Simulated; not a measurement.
A crystal relaxed with r2SCAN has space group Imm2 (No. 44) and a = 3.602 Å, b = 10.806 Å, c = 5.101 Å.

```csv
atom,site,x,y,z
As,2a,0.0000,0.0000,0.9967
B,2b,0.5000,0.0000,0.2237
Xx,4d,0.0000,0.3350,0.0009
B,4d,0.5000,0.3429,0.2639
```

r2SCAN gives an indirect gap of 0.84 eV, from Γ to G₀–X (0.48 of the way from G₀); the least direct gap is 1.45 eV at Γ–X (0.60 of the way from Γ). With HSE06 the valence top lies at Γ and the conduction bottom at G₀–X (0.48 of the way from G₀), 1.25 eV higher; the smallest vertical gap, at X, is 1.89 eV. PBE gives an indirect gap of 0.71 eV, from Γ to G₀–X (0.50 of the way from G₀); the least direct gap is 1.28 eV at Γ–X (0.60 of the way from Γ). Meshes: r2SCAN 8×8×8, HSE06 6×6×6, PBE 8×8×8.

Problem. Which element is Xx?
A. Sb
B. Bi
C. V
D. P

Solution. A. Xx is Sb: an ordered 6-atom cell of B3Sb2As on the zincblende lattice (Imm2). As has 4 B at 2.07–2.14 Å; B has 2 As at 2.14 Å and 2 Sb at 2.27 Å; Sb has 4 B at 2.25–2.27 Å; B has 1 As at 2.07 Å and 3 Sb at 2.25–2.27 Å.

Simulation only: spin-unpolarised, and no claim that this is the phase found in nature.

Spin-orbit coupling is left out, which matters wherever the heavy atoms make up the band edges.

Where an edge lies off the special points, it is a point of the mesh or the k point where a search put PBE's edge or least direct gap, reused for the other functionals, whose own edges may lie a little apart; PBE's own value is read along its path and can be a few hundredths of an eV high.

Cost: 6 timed runs behind this (inputs of 6 atoms) took 16 s to 7.8 min of wall time each (median 91 s), on 4 threads of Arm Neoverse V1. Among them: PBE band structure, 16 s; r2SCAN single point, 25 s; PBE relaxation, 68 s; r2SCAN relaxation, 1.9 min; HSE06 single point, 7.8 min. Each time covers all that its run computed. The hosts were shared, so the times are rough. The program was a development build.
